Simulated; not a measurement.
Two states of K$_{2}$TiF$_{5}$

```
F Ti K
1.0
     5.94571    0.03299   -0.02207
    -2.94428    4.81794    0.01654
    -0.01798    0.00518    4.61897
F Ti K
5 1 2
Direct
  0.18660 0.28964 0.25860
  0.68765 0.82856 0.26226
  0.79356 0.15696 0.75987
  0.37904 0.16004 0.75664
  0.85527 0.68966 0.76411
  0.01309 0.98946 0.00222
  0.35259 0.66401 0.72566
  0.64841 0.32683 0.27764
```

Method: PBE, with U_eff = 6.81 eV on Ti d (all-electron-ortho-atomic projectors); PAW, plane waves to 420 eV, 4×4×4 Γ-centred mesh, tetrahedron occupations, atoms fixed.

State A: no moments (no spin polarisation). State B: Ti6 up (collinear spin).

**Question.** Which state is lower, and how do they differ?

**Answer.** State B is lower by 233.0 meV an atom at zero smearing.

| state | free energy (meV/atom) | largest moment in a small sphere (μB) | net moment (μB/cell) | gap on mesh (eV) | pressure (GPa) | largest force (eV/Å) |
| --- | --- | --- | --- | --- | --- | --- |
| A | 233.0 | 0.00 | 0.00 | metal | 0.8 | 2.58 |
| B | 0.0 | 0.66 | 1.00 | 3.67 | 1.2 | 3.23 |

Origin: a cell with a point defect, so it need not be a known compound. Caveats: empty levels are not fully converged; atoms or cell far from equilibrium; forces and stress under tetrahedra may miss the slope of the energy; odd electron count without spin polarisation, so a magnetic state may lie lower; the Fermi level lies in a narrow band between gaps, which spin or distortion may split; the k mesh is coarse if the cell is a metal.

Of two timed runs behind this (inputs of 8 atoms), the shorter took 26 s of wall time and the longer 32 s, on one thread (processor not recorded). The program was a development build.
